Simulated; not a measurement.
Method: DFT PBE, scalar-relativistic, plane waves, PAW. Settings: cutoff 420 eV, Γ-centred meshes spaced at most about 0.3 Å⁻¹, and about 0.25 Å⁻¹ or finer for metals (2π included), Gaussian smearing. No spin polarisation.

Each guess is relaxed in cell and atoms at zero pressure, on a coarse mesh first where it starts far from rest and then on a converged one. The steps can't lower the symmetry of the start, but it can rise. Energies are static (0 K, no zero-point motion).

Two unrelaxed guesses for Ti₃AlN₄:

A. (collinear spin from parallel moments)

```cif
data_structure
_symmetry_space_group_name_H-M 'P4/mmm'
_symmetry_Int_Tables_number 123
_cell_length_a 3.2772
_cell_length_b 3.2772
_cell_length_c 9.2693
_cell_angle_alpha 90.000
_cell_angle_beta 90.000
_cell_angle_gamma 90.000
_cell_volume 99.55
loop_
_atom_site_label
_atom_site_type_symbol
_atom_site_symmetry_multiplicity
_atom_site_Wyckoff_symbol
_atom_site_fract_x
_atom_site_fract_y
_atom_site_fract_z
_atom_site_occupancy
Ti1 Ti 1 a 0.00000 0.00000 0.00000 1
Ti2 Ti 2 h 0.50000 0.50000 0.25000 1
Al1 Al 1 b 0.00000 0.00000 0.50000 1
N1 N 2 g 0.00000 0.00000 0.25000 1
N2 N 1 d 0.50000 0.50000 0.50000 1
N3 N 1 c 0.50000 0.50000 0.00000 1
```

B. (collinear spin from parallel moments)

```cif
data_structure
_symmetry_space_group_name_H-M 'P-43m'
_symmetry_Int_Tables_number 215
_cell_length_a 4.6347
_cell_length_b 4.6347
_cell_length_c 4.6347
_cell_angle_alpha 90.000
_cell_angle_beta 90.000
_cell_angle_gamma 90.000
_cell_volume 99.55
loop_
_atom_site_label
_atom_site_type_symbol
_atom_site_symmetry_multiplicity
_atom_site_Wyckoff_symbol
_atom_site_fract_x
_atom_site_fract_y
_atom_site_fract_z
_atom_site_occupancy
Ti1 Ti 3 d 0.50000 0.00000 0.00000 1
Al1 Al 1 b 0.50000 0.50000 0.50000 1
N1 N 4 e 0.75000 0.25000 0.75000 1
```

Question: Where do they end, and which end is lower?

Answer: A ends lower, by 271 meV/atom. A: P4/mmm at 12.4 Å³/atom → P4/mmm at 9.4 Å³/atom; B: P-43m at 12.4 Å³/atom → P-43m at 11.8 Å³/atom. Counting N atoms around Al and Ti (those within 1.25 times the shortest such distance or 1.15 times the sum of covalent radii), the end of A has Ti 6, Al 6 and the end of B has Ti 4, Al 4. End of A. Conventional cell: a = 2.974 Å, c = 8.463 Å. Ti on a site of symmetry 4/mmm is surrounded by 6 N at 2.10–2.20 Å and 12 Ti at 2.94–2.97 Å; Al is surrounded by 6 N at 2.03–2.10 Å, 4 Al at 2.97 Å and 8 Ti at 3.03 Å; around N on a site of symmetry 4mm lie 1 Al at 2.03 Å and 5 Ti at 2.11–2.20 Å; 3 more sites not described. End of B. Conventional cell: a = 4.557 Å. Ti has 4 N at 1.99 Å; Al has 4 N at 1.92 Å; N is surrounded by 1 Al at 1.92 Å and 3 Ti at 1.99 Å.

Ends held by symmetry can be saddle points.
